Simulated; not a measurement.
Method: DFT PBE, scalar-relativistic, plane waves, PAW. All cells share a 420 eV cutoff and Γ-centred k meshes spaced at most about 0.3 Å⁻¹ (2π included). No spin polarisation.

These are static total energies at zero pressure.

Two relaxed structures of BeCd3S4:

A.

```yaml
crystal:
  lattice:
    - [3.93407, 0.00000, 0.00000]
    - [0.00000, 3.93407, 0.00000]
    - [0.00000, 0.00000, 11.72800]
  atoms:
    - { symbol: Be, position: [0.00000, 0.00000, 0.00000] }
    - { symbol: Cd, position: [0.00000, 0.00000, 0.50000] }
    - { symbol: Cd, position: [0.50000, 0.50000, 0.22671] }
    - { symbol: Cd, position: [0.50000, 0.50000, 0.77329] }
    - { symbol: S, position: [0.00000, 0.50000, 0.08894] }
    - { symbol: S, position: [0.50000, 0.00000, 0.91106] }
    - { symbol: S, position: [0.00000, 0.50000, 0.63664] }
    - { symbol: S, position: [0.50000, 0.00000, 0.36336] }
```

B.

```yaml
crystal:
  lattice:
    - [7.96454, 0.00000, 0.00000]
    - [0.00000, 6.90916, 0.00000]
    - [0.00000, 0.00000, 6.54326]
  atoms:
    - { symbol: Be, position: [0.00000, 0.82700, 0.99300] }
    - { symbol: Be, position: [0.50000, 0.17300, 0.49300] }
    - { symbol: Cd, position: [0.74732, 0.67217, 0.49669] }
    - { symbol: Cd, position: [0.25268, 0.67217, 0.49669] }
    - { symbol: Cd, position: [0.00000, 0.15095, 0.49304] }
    - { symbol: Cd, position: [0.24732, 0.32783, 0.99669] }
    - { symbol: Cd, position: [0.75268, 0.32783, 0.99669] }
    - { symbol: Cd, position: [0.50000, 0.84905, 0.99304] }
    - { symbol: S, position: [0.00000, 0.82102, 0.31841] }
    - { symbol: S, position: [0.00000, 0.11772, 0.88408] }
    - { symbol: S, position: [0.22153, 0.68264, 0.88655] }
    - { symbol: S, position: [0.77847, 0.68264, 0.88655] }
    - { symbol: S, position: [0.50000, 0.17898, 0.81841] }
    - { symbol: S, position: [0.50000, 0.88228, 0.38407] }
    - { symbol: S, position: [0.27847, 0.31736, 0.38655] }
    - { symbol: S, position: [0.72153, 0.31736, 0.38655] }
```

Question: Which form is favoured at zero pressure, and by what margin per atom?

Answer: B is lower, by 54 meV/atom. A has Be and Cd ordered on zinc blende sites, space group P-4m2 (No. 115), 22.7 Å³/atom and a gap of 1.42 eV on its mesh; B has Be and Cd ordered on wurtzite sites, space group Pmn2_1 (No. 31), 22.5 Å³/atom and a gap of 1.66 eV. In A, Be has 4 S at 2.23 Å; Cd on a site of symmetry -4m2 is surrounded by 4 S at 2.54 Å; around S on its first site lie 2 Be at 2.23 Å and 2 Cd at 2.55 Å; 2 more sites not described. In B, Be has 4 S at 2.13–2.14 Å; Cd on a site of symmetry 1 has 4 S at 2.54–2.56 Å; S on a site of symmetry m is surrounded by 1 Be at 2.13 Å and 3 Cd at 2.54–2.55 Å; 3 more sites not described. Both come from invented guesses.

Kohn–Sham gaps at this level usually fall short of measured ones. Cells relaxed within their symmetry can be saddle points.
